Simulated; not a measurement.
BeMo3: from a trial structure to a relaxed crystal

All numbers below come from DFT PBE, scalar-relativistic, plane waves, PAW. Cutoff 420 eV, Γ-centred k mesh, Gaussian smearing, no spin polarisation in the final step.

BeMo3 was placed on the Cu3Au (L1_2) structure type (Pm-3m, No. 221), with Be in place of Au, Mo in place of Cu, at a guessed volume.

```yaml
crystal:
  lattice:
    - [3.83958, 0.00000, 0.00000]
    - [0.00000, 3.83958, 0.00000]
    - [0.00000, 0.00000, 3.83958]
  atoms:
    - { symbol: Be, position: [0.00000, 0.00000, 0.00000] }
    - { symbol: Mo, position: [0.00000, 0.50000, 0.50000] }
    - { symbol: Mo, position: [0.50000, 0.00000, 0.50000] }
    - { symbol: Mo, position: [0.50000, 0.50000, 0.00000] }
```

Cell and atoms relax at zero pressure; the relaxation can't lower the symmetry of the start.

Energies over the elements count from the elements' standard structures at the same level, with no empirical corrections.

(1) Describe the relaxed structure.

(2) What are its volume, energy, density and gap?

Answers

(1) It keeps Pm-3m (No. 221). The result has the Cu3Au (L1_2) structure. Conventional cell: a = 3.847 Å. Be has 12 Mo at 2.72 Å; around Mo lie 4 Be at 2.72 Å and 8 Mo at 2.72 Å.

```xyz
4
Lattice="3.8467 0.0000 0.0000 0.0000 3.8467 0.0000 0.0000 0.0000 3.8467" Properties=species:S:1:pos:R:3 pbc="T T T"
Be    0.0000    0.0000    0.0000
Mo    0.0000    1.9234    1.9234
Mo    1.9234    0.0000    1.9234
Mo    1.9234    1.9234    0.0000
```

(2) The volume per atom is 14.23 Å³ and the density is 8.66 g/cm³. The energy over the elements is 0.17 eV/atom and the gap on the 12×12×12 mesh is 0 eV (a metal).

The final run used a 12×12×12 mesh on its 4-atom cell and 0.10 eV smearing. For metals, differences of a few meV/atom aren't resolved. A structure relaxed within its symmetry needn't be a true minimum. The steps took about 16 core-seconds in all.

Cost: 2 runs of about 0.26 core-minutes in all, on Intel Xeon 6975P-C (Granite Rapids) (shared hosts).